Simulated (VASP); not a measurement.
# GaAs (R3m) in VASP: relaxation of the atoms with PBE

Aim: the relaxation of the atoms of GaAs with PBE.

Everything below comes from runs of VASP 6.6.1. Logs are shortened: lines on timing, memory, paths and dates and some standing lists are left out, and cuts for length are marked.

## (1) Starting point

Symmetry: R3m, No. 160, trigonal system. The conventional cell has a = 4.015 Å, b = 4.015 Å, c = 9.900 Å, α = 90.00°, β = 90.00°, γ = 120.00°. Around Ga (site symmetry 3m) lie 4 As at 2.46 to 2.48 Å. As (site symmetry 3m) is surrounded by 4 Ga at 2.46 to 2.48 Å.

The cell was built by a generator and isn't the measured one.

## (2) Relaxation of the atoms, PBE

Input file INCAR:

```
PREC = Accurate
ENCUT = 520
EDIFF = 1E-7
ISMEAR = 0
SIGMA = 0.02
LREAL = F
LASPH = T
NELM = 60
ALGO = Fast
ISIF = 2
LWAVE = F
LCHARG = F
GGA = PE
IBRION = 2
NSW = 60
EDIFFG = -0.005
```

Input file KPOINTS:

```
Automatic mesh
0
Gamma
  8 8 8
```

Input file POSCAR:

```
GaAs
1.0
    0.0125622221      2.8516244445      2.8516244445
    2.8516244445      0.0125622221      2.8516244445
    2.8516244445      2.8516244445      0.0125622221
Ga As
1 1
Direct
    0.0000000000      0.0000000000      0.0000000000
    0.2500000000      0.2500000000      0.2500000000
```

Potentials or basis: VASP PAW PBE potentials, release 64 (Ga_d, As).

On the command line:

```
$ cat potpaw_PBE.64/Ga_d/POTCAR potpaw_PBE.64/As/POTCAR > POTCAR
$ mpirun -np 1 vasp_std > vasp.out
```

OUTCAR:

```text
PREC = Accurate
   ENCUT = 520
   EDIFF = 1E-7
   ISMEAR = 0
   LREAL = F
   LASPH = T
   NELM = 60
   ISIF = 2
   GGA = PE
   IBRION = 2
   NSW = 60
   EDIFFG = -0.005

 ion  position               nearest neighbor table
   1  0.000  0.000  0.000-   2 2.46   2 2.46   2 2.46   2 2.48
   2  0.250  0.250  0.250-   1 2.46   1 2.46   1 2.46   1 2.48

  LATTYP: Found a trigonal (rhomboedric) cell.
 ALAT       =     4.0328255299
 COS(alpha) =     0.5044003920

  Lattice vectors:

 A1 = (   0.0125622221,   2.8516244445,   2.8516244445)
 A2 = (   2.8516244445,   0.0125622221,   2.8516244445)
 A3 = (   2.8516244445,   2.8516244445,   0.0125622221)

Analysis of symmetry for initial positions (statically):
=====================================================================
 Subroutine PRICEL returns:
 Original cell was already a primitive cell.

 Routine SETGRP: Setting up the symmetry group for a
 trigonal (rhombohedral) supercell.

 Subroutine GETGRP returns: Found  6 space group operations
 (whereof  6 operations were pure point group operations)
 out of a pool of 12 trial point group operations.

The static configuration has the point symmetry C_3v.

Analysis of symmetry for dynamics (positions and initial velocities):
=====================================================================
 Subroutine PRICEL returns:
 Original cell was already a primitive cell.

 Routine SETGRP: Setting up the symmetry group for a
 trigonal (rhombohedral) supercell.

 Subroutine GETGRP returns: Found  6 space group operations
 (whereof  6 operations were pure point group operations)
 out of a pool of 12 trial point group operations.

The dynamic configuration has the point symmetry C_3v.

 Subroutine INISYM returns: Found  6 space group operations
 (whereof  6 operations are pure point group operations),
 and found     1 'primitive' translations

----------------------------------------------------------------------------------------

                                     Primitive cell

  volume of cell :      46.0710

  direct lattice vectors                    reciprocal lattice vectors
     0.012562222  2.851624445  2.851624445    -0.176501556  0.175727427  0.175727427
     2.851624445  0.012562222  2.851624445     0.175727427 -0.176501556  0.175727427
     2.851624445  2.851624445  0.012562222     0.175727427  0.175727427 -0.176501556

  length of vectors
     4.032825530  4.032825530  4.032825530     0.304816431  0.304816431  0.304816431

  position of ions in fractional coordinates (direct lattice)
     0.000000000  0.000000000  0.000000000
     0.250000000  0.250000000  0.250000000

  ion indices of the primitive-cell ions
   primitive index   ion index
                 1           1
                 2           2

----------------------------------------------------------------------------------------

 KPOINTS: Automatic mesh

Automatic generation of k-mesh.
 Grid dimensions read from file:
 generate k-points for:    8    8    8

 Generating k-lattice:

  Cartesian coordinates                     Fractional coordinates (reciprocal lattice)
    -0.022062695  0.021965928  0.021965928     0.125000000  0.000000000  0.000000000
     0.021965928 -0.022062695  0.021965928     0.000000000  0.125000000  0.000000000
     0.021965928  0.021965928 -0.022062695     0.000000000  0.000000000  0.125000000

  Length of vectors
     0.038102054  0.038102054  0.038102054

  Shift w.r.t. Gamma in fractional coordinates (k-lattice)
     0.000000000  0.000000000  0.000000000

 Subroutine IBZKPT returns following result:
 ===========================================

 Found     65 irreducible k-points:

 Following reciprocal coordinates:
            Coordinates               Weight
  0.000000  0.000000  0.000000      1.000000
  0.125000 -0.000000  0.000000      6.000000
  0.250000 -0.000000  0.000000      6.000000
  0.375000  0.000000 -0.000000      6.000000
  0.500000 -0.000000  0.000000      3.000000
  0.125000  0.125000  0.000000      6.000000
[... 16 lines left out ...]
  0.250000  0.125000  0.125000      6.000000
  0.375000  0.125000  0.125000      6.000000
 [... further k-points ...]
   k-points           NKPTS =     65   k-points in BZ     NKDIM =     65   number of bands    NBANDS=     13
   number of dos      NEDOS =    301   number of ions     NIONS =      2
   total plane-waves  NPLWV =  27000
   dimension x,y,z NGX =    30 NGY =   30 NGZ =   30
   dimension x,y,z NGXF=    60 NGYF=   60 NGZF=   60
   ions per type =               1   1
   NGX,Y,Z   is equivalent  to a cutoff of  12.37, 12.37, 12.37 a.u.
   NGXF,Y,Z  is equivalent  to a cutoff of  24.73, 24.73, 24.73 a.u.
 SYSTEM =  unknown system
   PREC   = accura    normal or accurate (medium, high low for compatibility)
   ISTART =      0    job   : 0-new  1-cont  2-samecut
   ICHARG =      2    charge: 1-file 2-atom 10-const
   ISPIN  =      1    spin polarized calculation?
   LNONCOLLINEAR =      F non collinear calculations
   LSORBIT =      F    spin-orbit coupling
   LASPH  =      T    aspherical Exc in radial PAW
   ENCUT  =  520.0 eV  38.22 Ry    6.18 a.u.   7.50  7.50  7.50*2*pi/ulx,y,z
   NELM   =     60;   NELMIN=  2; NELMDL= -5     # of ELM steps
   EDIFF  = 0.1E-06   stopping-criterion for ELM
   LREAL  =      F    real-space projection
   EDIFFG = -.5E-02   stopping-criterion for IOM
   NSW    =     60    number of steps for IOM
   IBRION =      2    ionic relax: 0-MD 1-quasi-New 2-CG
   NFREE  =      1    steps in history (QN), initial steepest desc. (CG)
   ISIF   =      2    stress and relaxation
   ISYM   =      2    0-nonsym 1-usesym 2-fastsym
   POTIM  = 0.5000    time-step for ionic-motion
   TEBEG  =    0.0;   TEEND  =   0.0 temperature during run
   PSTRESS=    0.0 pullay stress
   NELECT =      18.0000    total number of electrons
   NUPDOWN=      -1.0000    fix difference up-down
   EMIN   =  10.00;   EMAX   =-10.00  energy-range for DOS
   EFERMI =   0.00;   METHOD = LEGACY
   ISMEAR =     0;   SIGMA  =   0.02  broadening in eV -4-tet -1-fermi 0-gaus
   EFERMI_NEDOS =   21; number of points for ismear=-14 and -15
   IALGO  =     68    algorithm
   IMIX   =      4    mixing-type and parameters
     AMIX     =   0.40;   BMIX     =  1.00
     AMIX_MAG =   1.60;   BMIX_MAG =  1.00
  volume/ion in A,a.u.               =      23.04       155.45
  Fermi-wavevector in a.u.,A,eV,Ry     =   1.196804  2.261632 19.488173  1.432340
  Thomas-Fermi vector in A             =   2.332735
   LORBIT       =      0    0 simple, 1 ext, 2 COOP (PROOUT), +10 PAW based schemes
   GGA     = PE    functional components
   LHFCALC =     F    Hartree Fock is set to
   AEXX    =    0.0000 exact exchange contribution
   IVDW    =     0    specifies the selected vdW correction
   LEPSILON=     F    determine dielectric tensor
   LRPA    =     F    only Hartree local field effects (RPA)
 conjugate gradient relaxation of ions
 non-spin polarized calculation
 RMM-DIIS sequential band-by-band and
 Gauss-broadening in eV      SIGMA  =   0.02
  energy-cutoff  :      520.00
  volume of cell :       46.07
 maximum number of plane-waves:      1255
 NGX is ok and might be reduce to    30
   NGX = 15   NGY = 15   NGZ = 15

--------------------------------------- Ionic step        1  -------------------------------------------

 number of electron      17.9999985 magnetization

 Free energy of the ion-electron system (eV)
  ---------------------------------------------------
  ext. energy  EPLUGINS =         0.00000000
  ---------------------------------------------------
  free energy    TOTEN  =        -8.26172112 eV

  energy without entropy =       -8.26172112  energy(sigma->0) =       -8.26172112

------------------------ aborting loop because EDIFF is reached ----------------------------------------

  FORCE on cell =-STRESS in cart. coord.  units (eV):
  Direction    XX          YY          ZZ          XY          YZ          ZX
  --------------------------------------------------------------------------------------
  -------------------------------------------------------------------------------------
  Total        0.5844414      0.5844414      0.5844414     -0.0921603     -0.0921603     -0.0921603
  in kB       20.3246871     20.3246871     20.3246871     -3.2049912     -3.2049912     -3.2049912
  external PRESSURE =      20.3246871 kB  Pullay stress =       0.0000000 kB
[... 57 lines left out ...]
  energy  without entropy=       -8.2618790145  energy(sigma->0) =       -8.26187901

--------------------------------------- Ionic step        3  -------------------------------------------

 number of electron      17.9999986 magnetization

 Free energy of the ion-electron system (eV)
  ---------------------------------------------------
  ext. energy  EPLUGINS =         0.00000000
  ---------------------------------------------------
  free energy    TOTEN  =        -8.26188197 eV

  energy without entropy =       -8.26188197  energy(sigma->0) =       -8.26188197

 E-fermi :   3.8879     XC(G=0):  -9.4995

 val. band max:        3.7679560518   @ k =   0.0000   0.0000   0.0000
 cond. band min:       4.1242124995   @ k =   0.0000   0.0000   0.0000
 fundamental gap:      0.3562564477
 Fermi energy:         3.8878805027

 k-point     1 :       0.0000    0.0000    0.0000
  band No.  band energies     occupation
      1     -11.0239      2.00000
      2     -11.0239      2.00000
      3     -11.0238      2.00000
      4     -10.9494      2.00000
      5     -10.9494      2.00000
      6      -8.8355      2.00000
      7       3.7174      2.00000
      8       3.7680      2.00000
      9       3.7680      2.00000
     10       4.1242      0.00000
     11       7.4298      0.00000
     12       7.4978      0.00000
     13       7.4978      0.00000
[... 353 lines left out ...]
 k-point    24 :       0.3750    0.1250    0.1250
  band No.  band energies     occupation
      1     -11.0777      2.00000
      2     -11.0093      2.00000
      3     -11.0071      2.00000
      4     -10.9512      2.00000
      5     -10.9475      2.00000
      6      -7.8120      2.00000
      7      -1.0302      2.00000
      8       1.6706      2.00000
      9       3.0583      2.00000
     10       5.9956      0.00000
     11       8.4772      0.00000
     12       8.4818      0.00000
     13       9.8372      0.00000

 [... further k-points ...]
[... 5 lines left out ...]
  --------------------------------------------------------------------------------------
  -------------------------------------------------------------------------------------
  Total        0.5840673      0.5840673      0.5840673     -0.0687928     -0.0687928     -0.0687928
  in kB       20.3116773     20.3116773     20.3116773     -2.3923557     -2.3923557     -2.3923557
  external PRESSURE =      20.3116773 kB  Pullay stress =       0.0000000 kB
[... 17 lines left out ...]
  FREE ENERGIE OF THE ION-ELECTRON SYSTEM (eV)
  ---------------------------------------------------
  free  energy   TOTEN  =        -8.2618819693 eV

  energy  without entropy=       -8.2618819693  energy(sigma->0) =       -8.26188197

 reached required accuracy - stopping structural energy minimisation
```

Run time: 37 s. Hardware: 1 thread of Intel Xeon 6975P-C (Granite Rapids), shared host; peak memory 0.19 GiB.

What came out:

```
Free energy               : -8.2619 eV
Energy gained by relaxing : 0.1 meV/atom
Ionic steps               : 3
Pressure after relaxing   : 2.0 GPa
Band gap on the k mesh    : 0.36 eV, direct
```

Step by step:
```tsv
step	energy change (eV)	largest force (eV/Å)	pressure (GPa)
1	0.0000	0.0536	2.03
2	-0.0002	0.0065	2.04
3	-0.0002	0.0006	2.03
```

Final structure:
```
Ga As
1.0
     0.01256    2.85162    2.85162
     2.85162    0.01256    2.85162
     2.85162    2.85162    0.01256
Ga As
1 1
Direct
  0.00030 0.00030 0.00030
  0.24970 0.24970 0.24970
```
